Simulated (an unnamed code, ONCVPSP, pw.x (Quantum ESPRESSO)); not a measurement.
## What a changed setting does to a pw.x run (fcc Si)

Potential: optimised norm-conserving Vanderbilt (ONCV), ONCVPSP 4.0.1, PBEsol; core [Ne], reference 3s2 3p2; waves: 3s: rc 2.20 bohr, ncon 4, nbas 9, qcut 4.1 1/bohr, 2 projectors, debl 3.5 Ha; 3p: rc 1.86 bohr, ncon 4, nbas 8, qcut 4.6 1/bohr, 2 projectors, debl 2.4 Ha; d scattering state at 0.02 Ha: rc 2.10 bohr, ncon 4, nbas 8, qcut 5.1 1/bohr, 2 projectors, debl 1.4 Ha; local part: polynomial inside 1.62 bohr (lpopt 4, dvloc0 0 Ha); core correction: Teter function, fcfact 2.75, rcfact 1.15.

The reference run (k-mesh 15³, cutoffs 50/200 Ry, Fermi–Dirac 0.01 Ry, mixing_beta 0.4, conv_thr 1e-9, no spin) gives 0.56 GPa at 14.001 Å³/atom, where all-electron LAPW gives 0.43 GPa. This run, with its own iteration cap, changes k-mesh shift to 1.

```
&control
  calculation='scf', prefix='x', pseudo_dir='./', outdir='./tmp', tstress=.true., disk_io='none'
/
&system
  ibrav=0, nat=1, ntyp=1, ecutwfc=50, ecutrho=200, nbnd=9,
  occupations='smearing', smearing='fd', degauss=0.01
/
&electrons
  conv_thr=1e-09, mixing_beta=0.4, electron_maxstep=60
/
ATOMIC_SPECIES
Si 1.0 Si.UPF
CELL_PARAMETERS angstrom
  0.00000000 1.91297673 1.91297673
  1.91297673 0.00000000 1.91297673
  1.91297673 1.91297673 0.00000000
ATOMIC_POSITIONS crystal
Si 0.0000 0.0000 0.0000
K_POINTS automatic
15 15 15 1 1 1
```

```bash
pw.x < Si.scf.in > Si.scf.out
```

How does the run end?

It converges in 6 iterations; the free energy moves by -1.8 meV/atom and the pressure by +0.06 GPa.

```
Message from routine setup:
     using ibrav=0 with symmetry is DISCOURAGED, use correct ibrav instead
     lattice parameter (alat)  =       5.1124  a.u.
     unit-cell volume          =      94.4834 (a.u.)^3
     number of electrons       =         4.00
     number of Kohn-Sham states=            9
     kinetic-energy cutoff     =      50.0000  Ry
     charge density cutoff     =     200.0000  Ry
     scf convergence threshold =      1.0E-09
     Exchange-correlation= PBESOL
     number of k points=   344  Fermi-Dirac smearing, width (Ry)=  0.0100
     iteration #  1     ecut=    50.00 Ry     beta= 0.40
     total energy              =      -8.10887926 Ry
     estimated scf accuracy    <       0.00425191 Ry
     iteration #  2     ecut=    50.00 Ry     beta= 0.40
     total energy              =      -8.10834756 Ry
     estimated scf accuracy    <       0.00126791 Ry
     iteration #  3     ecut=    50.00 Ry     beta= 0.40
     total energy              =      -8.10841549 Ry
     estimated scf accuracy    <       0.00000329 Ry
     iteration #  4     ecut=    50.00 Ry     beta= 0.40
     total energy              =      -8.10841723 Ry
     estimated scf accuracy    <       0.00000002 Ry
     iteration #  5     ecut=    50.00 Ry     beta= 0.40
     total energy              =      -8.10841724 Ry
     estimated scf accuracy    <          5.9E-09 Ry
     iteration #  6     ecut=    50.00 Ry     beta= 0.40
     the Fermi energy is    11.1382 ev
!    total energy              =      -8.10841724 Ry
     estimated scf accuracy    <          1.1E-11 Ry
     smearing contrib. (-TS)   =      -0.00190793 Ry
     The total energy is F=E-TS. E is the sum of the following terms:
     one-electron contribution =       4.76748031 Ry
     hartree contribution      =       0.02675259 Ry
     xc contribution           =      -2.75444195 Ry
     ewald contribution        =     -10.14630027 Ry
     convergence has been achieved in   6 iterations
          total   stress  (Ry/bohr**3)                   (kbar)     P=        6.23
     Message from routine punch:
     Nothing written, as per user request (disk_io='none')
```

The run took about 18 s on one core of a shared host (Intel(R) Xeon(R) Platinum 8488C, 192 threads, 744 GiB, load 108).

Quantum ESPRESSO was version 7.5.
